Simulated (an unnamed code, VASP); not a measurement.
## Two plane-wave programs on ZnF2

```
CELL_PARAMETERS angstrom
3.15929 0.00000 0.00000
-1.57965 2.73603 0.00000
0.00000 0.00000 32.00000
ATOMIC_POSITIONS crystal
Zn 0.00000 0.00000 0.50000
F 0.33333 0.66667 0.53081
F 0.66667 0.33333 0.46919
```

The cell was built by a generator and needn't be a form met in nature.

Alike in both runs: functional PBE; dispersion D3(BJ); k mesh 9 × 9 × 1; occupations gaussian, width 0.1 eV; no spin polarisation.

The unnamed code relaxed the structure, and its values are those at the end. VASP's run is a single point on that final structure, the one shown.

|  | VASP | unnamed code |
| --- | --- | --- |
| version | VASP 6.6.1 | unnamed code |
| potentials or method | VASP PAW PBE potentials, release 64 (Zn, F) | scalar-relativistic, plane waves, PAW |
| plane-wave cutoff (eV) | 520 | 420 |
| valence electrons in the cell | 26 | 26 |

VASP gave:

| Quantity | Value |
| --- | --- |
| gap on the k mesh at the Fermi level (eV) | 4.50 |
| least direct gap on the mesh (eV) | 4.50 |
| rms of the force components (eV/Å) | 0.024 |

**Question.** Which values does the unnamed code return?

**Answer.** gap on the k mesh at the Fermi level (eV): 4.56; least direct gap on the mesh (eV): 4.56; rms of the force components (eV/Å): 0.000.

As with any semilocal functional, this PBE gap is likely too small.
